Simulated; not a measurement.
All numbers below come from DFT PBE, scalar-relativistic, plane waves, PAW. Settings: cutoff 420 eV, Γ-centred meshes spaced at most about 0.3 Å⁻¹, and about 0.25 Å⁻¹ or finer for metals (2π included), Gaussian smearing. No spin polarisation.

These are static total energies at zero pressure.

Task: Which of these relaxed structures of Si2Sb2Se is the lowest in energy?
A.

Space group P6/mmm (No. 191). a = 4.437 Å, b = 4.437 Å, c = 8.495 Å, α = 90.00°, β = 90.00°, γ = 120.00°
| atom | site | symmetry | x | y | z |
| --- | --- | --- | --- | --- | --- |
| Si | 2c | -6m2 | 0.3333 | 0.6667 | 0.0000 |
| Sb | 2e | 6mm | 0.0000 | 0.0000 | 0.8077 |
| Se | 1b | 6/mmm | 0.0000 | 0.0000 | 0.5000 |

B.

Space group P6/mmm (No. 191). a = 5.150 Å, b = 5.150 Å, c = 5.564 Å, α = 90.00°, β = 90.00°, γ = 120.00°
```csv
atom,site,symmetry,x,y,z
Si,2d,-6m2,0.3333,0.6667,0.5000
Sb,2c,-6m2,0.3333,0.6667,0.0000
Se,1a,6/mmm,0.0000,0.0000,0.0000
```

C.

Space group I4/mmm (No. 139). a = 3.704 Å, b = 3.704 Å, c = 16.093 Å, α = 90.00°, β = 90.00°, γ = 90.00°
```tsv
atom	site	symmetry	x	y	z
Si	4d	-4m2	0.0000	0.5000	0.2500
Sb	4e	4mm	0.5000	0.5000	0.1082
Se	2a	4/mmm	0.0000	0.0000	0.0000
```

D.

Space group P-3m1 (No. 164). a = 3.769 Å, b = 3.769 Å, c = 9.234 Å, α = 90.00°, β = 90.00°, γ = 120.00°
| atom | site | symmetry | x | y | z |
| --- | --- | --- | --- | --- | --- |
| Si | 2d | 3m. | 0.6667 | 0.3333 | 0.5656 |
| Sb | 2d | 3m. | 0.6667 | 0.3333 | 0.2202 |
| Se | 1a | -3m. | 0.0000 | 0.0000 | 0.0000 |

Result: D. The next of these, C, lies 69 meV/atom higher. Counting Sb or Si atoms around Se (for each partner element, those within 1.25 times its shortest distance or 1.15 times the sum of covalent radii, where it is the nearest in units of that sum or under 1.3; the shortest distance is added where it exceeds 1.18 times the sum of covalent radii): D has Se 6; C has Se 8 from 3.1 Å; A has Se 2; B has Se 6. D holds Si–Si nets (shortest 2.49 Å); B holds Sb–Sb nets (shortest 2.97 Å) (bonds between like non-metal atoms; other contacts aren't counted). All come from invented guesses. Even the lowest of the cells shown lies +0.22 eV/atom against the elements.

These runs have no spin–orbit coupling, which can matter for Sb. Cells relaxed within their symmetry can be saddle points. Some candidate types were left out of the draw beforehand, so a known form may be missing.
